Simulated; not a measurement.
Two states of EuHSe

```xyz
6
Lattice="-7.3516 0.0000 0.0000 0.0000 -3.3543 3.2925 0.0000 3.3543 3.2925" Properties=species:S:1:pos:R:3 pbc="T T T"
Eu   -3.6758    0.0000    3.3034
Eu    0.0000    0.0000    3.3034
Se   -1.8379    1.7557    4.8534
Se   -5.5137   -1.7557    4.8534
H    -5.5137   -2.8525    3.6763
H    -1.8379    2.8525    3.6763
```

Single point with PBE. Cutoff 420 eV, PAW datasets, 3×4×4 Γ-centred k mesh, cold filling (width 0.0853 eV).

State A: Eu1 up, Eu2 down (collinear spin). State B: Eu1 up, Eu2 up (collinear spin).

Task: Compare the two self-consistent states.

Result: State B is lower by 40.3 meV an atom at zero smearing.

```json
{"state": "A", "free energy (meV/atom)": "40.1", "largest moment in a small sphere (μB)": "6.92", "net moment (μB/cell)": "0.94", "gap on mesh (eV)": "metal", "pressure (GPa)": "0.9", "largest force (eV/Å)": "0.30"}
{"state": "B", "free energy (meV/atom)": "0.0", "largest moment in a small sphere (μB)": "6.92", "net moment (μB/cell)": "14.99", "gap on mesh (eV)": "metal", "pressure (GPa)": "0.6", "largest force (eV/Å)": "0.25"}
```

Origin: a known structure type with other elements, at an estimated volume, so it need not be a known compound. Caveats: the k mesh is coarse if the cell is a metal; f shells without a U or exact exchange are poorly placed.

Time and hardware: of two timed runs behind this (inputs of 6 atoms), the shorter took 2.7 min of wall time and the longer 3.1 min, on one thread (processor not recorded). The program was a development build.
